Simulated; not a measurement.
Level of theory: DFT PBE, scalar-relativistic, plane waves, PAW. Settings: cutoff 420 eV, Γ-centred meshes spaced at most about 0.3 Å⁻¹, and about 0.25 Å⁻¹ or finer for metals (2π included), Gaussian smearing. No spin polarisation.

All energies are static (0 K, no zero-point motion).

Compare these two cells of BeBr3, each relaxed at this level.

A. Space group Fm-3m (No. 225), cubic, a = 7.128 Å. Be has 8 Br at 3.09 Å and 6 Br at 3.56 Å (long contacts); Br on a site of symmetry m-3m is surrounded by 8 Br at 3.09 Å and 6 Be at 3.56 Å; Br on a site of symmetry -43m has 4 Be at 3.09 Å, 4 Br at 3.09 Å and 6 Br at 3.56 Å.

B. Space group I4/mmm (No. 139), tetragonal, a = 3.918 Å, c = 14.894 Å. Around Be lie 4 Br at 2.77 Å; Br on a site of symmetry 4/mmm has 4 Be at 2.77 Å; Br on a site of symmetry -4m2 has 4 Br at 2.77 Å.

Question: Which would you expect to be lower, and how large is the difference?

Answer: B is lower, by 256 meV/atom. A has the BiF3 (D0_3) type, space group Fm-3m (No. 225), 22.6 Å³/atom and no gap on its mesh; B has space group I4/mmm (No. 139), 28.6 Å³/atom and no gap. Counting Br atoms around Be (those within 1.25 times the shortest such distance or 1.15 times the sum of covalent radii; a plus sign parts nearer from farther groups; the shortest distance is added where it is long for a bond), A has Be 8+6 from 3.1 Å and B has Be 4 from 2.8 Å. Even the lower one lies +0.42 eV/atom against the reference forms of the elements (uncorrected), so neither is stable at this level. Both come from invented guesses. The lowest form computed isn't among them: it has space group P6_3/mmc (No. 194), 40.7 Å³/atom and lies 0.77 eV/atom below the best shown.

No dispersion correction is applied, so the spacing and binding between layers, chains or molecules are poorly described (I4/mmm), and this can change margins and order among such cells. In Fm-3m, I4/mmm an odd number of electrons in the primitive cell allows no gap without spin; a larger cell or a magnetic state could open one. Cells relaxed within their symmetry can be saddle points. Some types were kept out of the candidates beforehand, so the set may lack a known form.
